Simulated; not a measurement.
Method: DFT PBE, scalar-relativistic, plane waves, PAW. All cells share a 420 eV cutoff and Γ-centred k meshes spaced at most about 0.3 Å⁻¹ (2π included). No spin polarisation.

All energies are static (0 K, no zero-point motion).

Question: Order these relaxed structures of KBrF4 by energy, lowest first, with the energy over the lowest of them.
1.

```cif
data_structure
_symmetry_space_group_name_H-M 'I4/mcm'
_symmetry_Int_Tables_number 140
_cell_length_a 6.3528
_cell_length_b 6.3528
_cell_length_c 11.3225
_cell_angle_alpha 90.000
_cell_angle_beta 90.000
_cell_angle_gamma 90.000
_cell_volume 456.95
loop_
_atom_site_label
_atom_site_type_symbol
_atom_site_symmetry_multiplicity
_atom_site_Wyckoff_symbol
_atom_site_fract_x
_atom_site_fract_y
_atom_site_fract_z
_atom_site_occupancy
K1 K 4 a 0.50000 0.50000 0.25000 1
Br1 Br 4 d 0.50000 0.00000 0.00000 1
F1 F 16 l 0.34762 0.84762 0.12101 1
```

2.

```cif
data_structure
_symmetry_space_group_name_H-M 'Cmcm'
_symmetry_Int_Tables_number 63
_cell_length_a 6.5385
_cell_length_b 7.9116
_cell_length_c 9.7446
_cell_angle_alpha 90.000
_cell_angle_beta 90.000
_cell_angle_gamma 90.000
_cell_volume 504.09
loop_
_atom_site_label
_atom_site_type_symbol
_atom_site_symmetry_multiplicity
_atom_site_Wyckoff_symbol
_atom_site_fract_x
_atom_site_fract_y
_atom_site_fract_z
_atom_site_occupancy
K1 K 4 a 0.00000 0.00000 0.00000 1
Br1 Br 4 c 0.50000 0.85429 0.25000 1
F1 F 8 f 0.50000 0.83828 0.05232 1
F2 F 8 g 0.79500 0.86378 0.25000 1
```

Answer: 1 (0 meV/atom), 2 (58 meV/atom). Forms: cell 1 I4/mcm; cell 2 Cmcm. Counting F atoms around Br and K (those within 1.25 times the shortest such distance or 1.15 times the sum of covalent radii; a plus sign parts nearer from farther groups): cell 1 has K 8, Br 4; cell 2 has K 2+4, Br 4. Origin: cell 1, reached from a cell as deposited in COD, among other starts; cell 2, invented.

Cells relaxed within their symmetry can be saddle points. Some types were kept out of the candidates beforehand, so the set may lack a known form.
